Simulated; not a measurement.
SrTa2O5: competing structures

These are results of DFT PBE, scalar-relativistic, plane waves, PAW, not measurements. Settings: cutoff 420 eV, Γ-centred meshes spaced at most about 0.3 Å⁻¹, and about 0.25 Å⁻¹ or finer for metals (2π included), Gaussian smearing. No spin polarisation.

Energies over the elements count from the elements' standard structures at the same level (O₂ as a molecule), with no fitted energy shifts.

All energies are static (0 K, no zero-point motion). Only the structures computed here compete, so a lower one can exist. These runs have no spin–orbit coupling, which can matter for Ta. Kohn–Sham gaps at this level usually fall short of measured ones.

Invented guesses were relaxed alike, and ends that match in structure were merged. ΔE counts from the first row. Coordination counts O atoms around Sr and Ta (those within 1.25 times the shortest such distance or 1.15 times the sum of covalent radii, 1.27 where that leaves under three; a plus sign parts nearer from farther groups). The ends were matched against large subsets of the Crystallography Open Database and the Materials Project, so a missing match doesn't prove that a structure is unreported.

```tsv
#	reached from	type and space group	atoms	Å³/atom	coordination	ΔE (meV/atom)	gap on mesh (eV)	in databases
1	a cell proposed by chemical analogy, changed on relaxing	Cmmm (No. 65)	8	12.6	Sr 12, Ta 6	0	0.00	no match
2	a cell proposed by chemical analogy	P4/mmm (No. 123)	8	14.3	Sr 12, Ta 5	169	0.00	no match
3	a cell proposed by chemical analogy	Cmcm (No. 63)	16	14.7	Sr 6, Ta 5+1	190	0.16	no match
```

The lowest: Space group Cmmm (No. 65), orthorhombic, a = 4.136 Å, b = 12.289 Å, c = 3.975 Å. Around Sr lie 12 O at 2.77–2.87 Å and 8 Ta at 3.52 Å; Ta is surrounded by 6 O at 1.99–2.18 Å, 2 Ta at 2.93 Å and 4 Sr at 3.52 Å; around O on a site of symmetry m2m lie 2 Ta at 1.99 Å, 6 O at 2.77–2.87 Å and 2 Sr at 2.83 Å; O on a site of symmetry mmm has 2 Ta at 2.04 Å, 8 O at 2.77–2.82 Å and 4 Sr at 2.87 Å; O on a second site of symmetry m2m has 3 Ta at 2.07–2.18 Å and 2 Sr at 2.77 Å. Its energy over the elements is −2.78 eV/atom. A negative formation energy is needed for stability but isn't enough: competing phases decide. An observed structure of this formula, if there is one, may be missing.

```
Sr Ta O
1.0
     2.06791   -6.14448    0.00000
     2.06791    6.14448    0.00000
     0.00000    0.00000    3.97519
Sr Ta O
1 2 5
Direct
  0.50000 0.50000 0.00000
  0.16575 0.83425 0.50000
  0.83425 0.16575 0.50000
  0.15750 0.84250 0.00000
  0.84250 0.15750 0.00000
  0.00000 0.00000 0.50000
  0.34348 0.65652 0.50000
  0.65652 0.34348 0.50000
```

The second: Space group P4/mmm (No. 123), tetragonal, a = 3.962 Å, c = 7.308 Å. Sr has 12 O at 2.80–2.82 Å and 8 Ta at 3.51 Å; Ta has 4 O at 1.98 Å, 1 O at 2.11 Å, 1 Ta at 3.09 Å and 4 Sr at 3.51 Å; O on a site of symmetry 4/mmm has 2 Ta at 2.11 Å, 4 Sr at 2.80 Å and 8 O at 2.82 Å; O on a site of symmetry 2mm is surrounded by 2 Ta at 1.98 Å, 6 O at 2.80–2.82 Å and 2 Sr at 2.82 Å. Counting O atoms around Sr and Ta, the first has Sr 12, Ta 6 and the second has Sr 12, Ta 5. Cells relaxed within their symmetry can be saddle points. Some types were kept out of the candidates beforehand, so the set may lack a known form.
